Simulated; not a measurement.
# Structures of Nb2W: which is lowest?

Plane-wave DFT with scalar-relativistic PAW potentials, cutoff 420 eV, Γ-centred meshes chosen by cell and gap, Gaussian smearing with energies taken to zero width. Every cell was relaxed (cell and atoms) in a run of its own, within the symmetry of its start. Functional: PBE.

Relaxed structures (starts from databases or built by putting these elements on another compound's sites):
A. P6_3/mmc, 6 atoms in the computed cell, a = 3.084 Å, c = 13.141 Å; sites (symmetry × multiplicity) Nb 3m. × 4, W -6m2 × 2; start: built
B. P4/mmm, 3 atoms in the computed cell, a = 4.420 Å, c = 3.151 Å; sites (symmetry × multiplicity) Nb mmm. × 2, W 4/mmm × 1; start: built

Task: Rank them by energy. Could pressure change the order?

Result:
| structure | group | E − E(lowest) (meV/atom) | V (Å³/atom) | gap on mesh (eV) |
| --- | --- | --- | --- | --- |
| A | P6_3/mmc | 0.0 | 18.04 | 0.00 |
| B | P4/mmm | 251 | 20.52 | 0.00 |

A is lowest, 251 meV/atom under B. The lowest is also the densest of these, so pressure wouldn't bring one of the others in at first order. Other structures may lie lower than all of these, and vibrations aren't counted.

Spin-orbit coupling is left out, which matters for the bands of heavy elements.

Cost: of two timed runs behind this (PBE cell relaxation; inputs of 3 to 6 atoms), the shorter took 1.7 min of wall time and the longer 3.6 min, on one thread of Arm Neoverse N1. Launch command: `dft run input.yaml --threads 1 --pin off --max-ram 2560MiB --backend cpu --events-out ev --progress --plain --runs-dir out`. The hosts were shared with other jobs. The program was a development build.
